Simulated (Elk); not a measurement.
# Band table of a virtual crystal with nuclear charges 12.71

```
cell (Å)
  0.0000 2.0939 2.0939
  2.0939 0.0000 2.0939
  2.0939 2.0939 0.0000
atom  nuclear charge  fractional position
  1  12.71  0.0000 0.0000 0.0000
```

The cell is a prototype at a set volume, not relaxed; it needn't be the stable phase.

All numbers are LDA results (scalar-relativistic) from Elk 11.2.3 (with local patches), with a Γ-centred 16×16×16 k mesh, Fermi–Dirac smearing of 0.054 eV, R·Kmax = 7.5, lmax = 8, sphere radii Z=12.71 2.58 bohr, no spin polarisation. Methods: all-electron APW+lo with Dirac cores.

This run: fcc structure.

Fractional nuclear charges stand for the mean of neighbouring elements (virtual-crystal approximation).

Elk's basis wasn't converged run by run.

Path points, in fractions of the reciprocal vectors: Γ (0.000, 0.000, 0.000), X (0.500, 0.000, 0.500), U (0.625, 0.250, 0.625), K (0.375, 0.375, 0.750), L (0.500, 0.500, 0.500), W (0.500, 0.250, 0.750). The distance column jumps between branches of the path. Levels in eV from the Fermi level; bands 4 to 8, counted from the lowest band of the run. The gap is zero.

```
# k(1/Å) point b4 b5 b6 b7 b8
0.000 Γ -9.66 12.51 12.51 12.51 13.94
0.214 - -9.49 11.19 11.19 11.48 13.53
0.429 - -8.98 9.63 9.63 9.83 12.58
0.643 - -8.12 8.32 8.32 8.34 10.10
0.857 - -6.93 6.83 7.16 7.29 7.29
1.072 - -5.42 3.83 6.30 6.56 6.56
1.286 - -3.62 1.13 5.79 6.12 6.12
1.500 X -1.98 -0.81 5.62 5.98 5.98
1.677 - -1.87 -0.69 3.74 6.08 7.07
1.854 - -1.55 -0.36 1.60 6.38 7.70
2.031 U -1.01 -0.54 0.32 6.88 8.36
2.950 K -1.01 -0.54 0.32 6.88 8.36
3.149 - -2.58 -0.15 1.17 7.69 9.31
3.347 - -4.42 0.98 2.35 8.75 10.51
3.546 - -6.00 2.39 3.77 10.07 11.94
3.745 - -7.31 4.08 5.43 11.63 13.57
3.944 - -8.33 6.04 7.27 13.35 13.85
4.143 - -9.07 8.26 9.23 13.10 14.22
4.342 - -9.52 10.67 11.18 12.66 14.03
4.541 Γ -9.66 12.51 12.51 12.51 13.94
4.758 - -9.49 10.08 11.99 11.99 14.64
4.974 - -8.96 6.93 11.34 11.34 14.50
5.191 - -8.09 3.93 10.93 10.93 14.28
5.407 - -6.87 1.18 10.80 10.80 13.23
5.624 - -5.33 -1.29 10.97 10.97 12.18
5.840 L -3.55 -3.38 11.41 11.41 11.44
6.017 - -3.44 -3.26 9.55 9.70 12.29
6.194 - -3.12 -2.92 7.40 7.73 12.72
6.371 - -2.58 -2.35 5.36 5.81 13.23
6.548 - -1.82 -1.58 3.51 4.06 13.91
6.725 - -0.87 -0.67 1.91 2.55 14.76
6.901 W -0.05 -0.05 0.86 1.72 15.64
7.089 - -0.89 0.31 1.04 2.50 12.82
7.276 - -1.50 -0.30 2.38 3.77 10.23
7.464 - -1.86 -0.68 3.96 5.15 7.89
7.652 X -1.98 -0.81 5.62 5.98 5.98
```

Run time: the Elk run behind this took 14 s (wall time) on one thread of Arm Neoverse N1. Launch command: `OMP_NUM_THREADS=1 elk`. The host was shared with other jobs.
